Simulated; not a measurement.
## CsCl-type ZrOs

**The experiment.** The Crystallography Open Database holds a cell as deposited of cubic ZrOs (space group Pm-3m), temperature not stated (1959): a = 3.263 Å, 17.37 Å³/atom.

Level of theory: DFT, PBE, scalar-relativistic, no spin polarisation; plane waves to 420 eV with PAW datasets, 10×10×10 k-mesh, Gaussian smearing of 0.05 eV; PAW files: the program's generated set soft_2.

Space group Pm-3m (No. 221). a = 3.281 Å, b = 3.281 Å, c = 3.281 Å, α = 90.00°, β = 90.00°, γ = 90.00°
```csv
atom,site,symmetry,x,y,z
Zr,1a,m-3m,0.0000,0.0000,0.0000
Os,1b,m-3m,0.5000,0.5000,0.5000
```

The start was a prototype's sites filled with these elements; the Crystallography Open Database holds the compound in this structure.

The cell above was scaled in volume, its shape and atoms being fixed by the lattice's symmetry. Energies are counted from the cell above.

| V (Å³/atom) | ΔE (meV/atom) | P from the stress (GPa) |
| --- | --- | --- |
| 16.690 | 38.70 | 13.45 |
| 16.955 | 19.88 | 9.36 |
| 17.308 | 4.81 | 4.42 |
| 17.661 | 0.00 | 0.00 |
| 18.014 | 4.48 | -4.01 |
| 18.368 | 17.38 | -7.62 |
| 18.897 | 50.65 | -12.37 |
| 19.427 | 98.41 | -16.40 |

Q: Do the energies and the pressures agree? Compare −ΔE/ΔV between neighbouring points (1 meV/Å³ = 0.1602 GPa) with the mean of their pressures.

A: 
```json
{"interval (Å³/atom)": "16.69 to 16.95", "−ΔE/ΔV (GPa)": "11.4", "mean P (GPa)": "11.4"}
{"interval (Å³/atom)": "16.95 to 17.31", "−ΔE/ΔV (GPa)": "6.8", "mean P (GPa)": "6.9"}
{"interval (Å³/atom)": "17.31 to 17.66", "−ΔE/ΔV (GPa)": "2.2", "mean P (GPa)": "2.2"}
{"interval (Å³/atom)": "17.66 to 18.01", "−ΔE/ΔV (GPa)": "-2.0", "mean P (GPa)": "-2.0"}
{"interval (Å³/atom)": "18.01 to 18.37", "−ΔE/ΔV (GPa)": "-5.9", "mean P (GPa)": "-5.8"}
{"interval (Å³/atom)": "18.37 to 18.90", "−ΔE/ΔV (GPa)": "-10.1", "mean P (GPa)": "-10.0"}
{"interval (Å³/atom)": "18.90 to 19.43", "−ΔE/ΔV (GPa)": "-14.4", "mean P (GPa)": "-14.4"}
```
They differ by 0.06 GPa at most.

Q: What do the two routes give for V0, B0 and B0′?

A: A third-order Birch–Murnaghan fit of the energies: V0 = 17.66 Å³/atom, B0 = 211 GPa, B0′ = 4.2. A polynomial of P in ln V, with B = −dP/d ln V at P = 0: V0 = 17.66 Å³/atom, B0 = 211 GPa, B0′ = 4.3.

B0·V0 = 210.7 GPa × 17.66 Å³ = 23.23 eV/atom sets the scale: near the minimum ΔE ≈ ½ B0 V0 x², with x = V/V0 − 1, and a pressure of 2.1 GPa squeezes the volume by about 1 %. At the ends of the curve: x = −5.5 % predicts 35.1 meV/atom and the run gives 38.7; x = +10.0 % predicts 116.3 meV/atom and the run gives 98.4. The lopsidedness is anharmonic: atoms resist being pushed together more than being pulled apart.

**Against experiment.** PBE gives 3.281 Å and 17.66 Å³/atom, +1.7 % in volume (+0.6 % in length) from the database's cell. PBE usually overestimates volumes by a few per cent. Spin–orbit coupling, left out, also moves the volume of such heavy elements' compounds.

Spin–orbit coupling, which matters for such heavy elements, is left out. The run is a metal.

Run times: 8 of the runs behind this (PBE single point; inputs of 2 atoms) took 1.2 to 11 s of wall time each (median 1.8 s), on 2 threads of Arm Neoverse V1. Launch command: `dft run input.yaml --threads 2 --pin off --max-ram 2662MiB --backend cpu --events-out ev --progress --plain --runs-dir out`. The hosts were shared, and the program was a development build.
